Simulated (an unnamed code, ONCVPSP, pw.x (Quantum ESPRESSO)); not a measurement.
**Equation-of-state test of one ONCV potential (protactinium (Pa))**

| Property | Result |
| --- | --- |
| Element | Pa (Z = 91) |
| Generator | ONCVPSP 4.0.1.1 (patched build) |
| Type | optimised norm-conserving Vanderbilt (ONCV) |
| Functional | PBE |
| Relativity | scalar-relativistic |
| Frozen core | [Xe] 4f14 5d10 |
| Valence charge | 13 |
| Reference configuration | 5f2 6s2 6p6 6d1 7s2 |
| Partial waves | 6s+7s: rc 2.70 bohr, ncon 4, nbas 7, qcut 5.8 1/bohr, 2 projectors; 6p: rc 1.95 bohr, ncon 5, nbas 9, qcut 4.3 1/bohr, 2 projectors, debl 0.7 Ha; 6d: rc 4.00 bohr, ncon 4, nbas 8, qcut 4.8 1/bohr, 2 projectors, debl 3.9 Ha; 5f: rc 1.55 bohr, ncon 4, nbas 8, qcut 12.7 1/bohr, 2 projectors, debl 3.8 Ha |
| Local potential | polynomial inside 1.25 bohr (lpopt 5, dvloc0 1 Ha) |
| Core correction | polynomial model core, fcfact 0.45 |

In the p channel the program set the typed energies aside and used -0.823, 0.250 Ha.

Atomic tests: cutoffs needed: 51 Ha and 64 Ha (the cutoffs (Ha) at which the residual kinetic energy of the hardest occupied pseudo-wave falls to 1 and 0.1 mHa per electron); ghost test: ghosts flagged at negative energy: s at -159.0 eV; GHOST(+) flagged for p at 15.1 eV, d at 20.3 eV, d at 105.4 eV; a true bound ghost makes a file unfit for plane-wave use; configuration tests: 1 of 4 tests not solved or not reliable.

Crystal test: fcc Pa in pw.x 7.5, no spin, 12³ k-points, Fermi–Dirac smearing 0.01 Ry, cutoffs 150/600 Ry. The reference is all-electron LAPW (unnamed code) with the same functional, mesh and smearing; V0 and B0 come from Birch–Murnaghan fits to the pressures at five volumes. Errors are pseudo minus all-electron; Δ is the rms difference of the E(V) curves that follow from these fits, minima aligned, over ±6 % about the mean V0. Mesh and smearing are coarse, so the numbers serve the comparison and aren't converged zero-temperature values; the lattice is a test structure that the element need not adopt.

All-electron: a0 = 4.665 Å (V0 = 25.38 Å³/atom), B0 = 92.7 GPa.

Task: How far does the potential miss the all-electron equation of state?

Result: mean pressure error (GPa): +77.86. The pressure does not cross zero within the volumes sampled, so no fit is given. The largest radius (4.00 bohr) exceeds half the bond length (3.11 bohr), so the spheres overlap, which is one possible source of error among others. This is a poor potential for the solid. The generator flags a localised state at positive energy (p at 15 eV, d at 20 eV). Note: ghosts flagged at negative energy: s at -159.0 eV; GHOST(+) flagged for p at 15.1 eV, d at 20.3 eV, d at 105.4 eV. A true bound ghost makes a file unfit for plane-wave use. Atomic configuration tests: 1 of 4 tests not solved or not reliable.

```
V (Å³/atom)  P all-electron (GPa)  P pseudo (GPa)
     23.947                  6.09           94.29
     24.577                  3.20           85.65
     25.207                  0.66           77.97
     25.837                 -1.58           71.15
     26.467                 -3.55           65.07
```

Task: At the middle volume, how do free energy and pressure move when the wave cutoff is lowered (ecutrho kept at four times it)?

Result:

```
cutoff (Ry)  shift of F (meV/atom)  shift of P (GPa)
         68                +1067.9            -35.44
         90                 +175.0             -1.21
        120                  +78.7             -1.25
```

The run at the middle volume (72 k-points, 14 iterations) took about 5 min on one core of a shared host (Neoverse-N1, 64 threads, 124 GiB, load 54).
